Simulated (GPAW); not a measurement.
CrN:

```
CELL_PARAMETERS angstrom
2.60648 0.00000 0.00000
0.00000 2.60648 0.00000
0.00000 0.00000 2.60648
ATOMIC_POSITIONS crystal
Cr 0.00000 0.00000 0.00000
N 0.50000 0.50000 0.50000
```

The cell comes from a database or a generator and needn't be the stable form of this composition.

Base run:

| Property | Result |
| --- | --- |
| Program | GPAW 26.7.0 |
| Functional | LDA |
| Potentials or basis | the program's PAW data sets (release 1.2.1) made for this functional |
| Cutoff | 600 eV |
| Basis | pw |
| k mesh | 7 × 7 × 7 |
| Occupations | gaussian, width 0.05 eV |
| Spin | collinear spin, ferromagnetic start |
| Starting moments | [3.0, 0.0] μB |
| Hubbard terms | Cr d U = 1 eV |

Its results: band gap on the k mesh none (metal or under the smearing width); pressure -50.2 GPa.

Question: The run is repeated on the same cell with these changes: spin from collinear spin, ferromagnetic start to no spin polarisation; hubbard terms from Cr d U = 1 eV to Cr d U = 8 eV. What comes out?

Answer: Band gap on the k mesh none (metal or under the smearing width); pressure 11.8 GPa.

Several settings changed at once, so the effect can't be laid on one alone.

Caveats: the cutoff is short for stress and forces, so pressures can be off by a GPa or more; the pressure on the cell as given is tens of GPa (some runs); a cell with one magnetic atom can't hold antiferromagnetic order, which such compounds often take (some runs); U without spin polarisation on a metal has little footing (some runs).

Run times: of two timed runs behind this (inputs of 2 atoms), the shorter took 8.7 s of wall time and the longer 16 s, on one thread of Intel Xeon at 2.7 GHz. The hosts were shared with other jobs, which can slow a run.
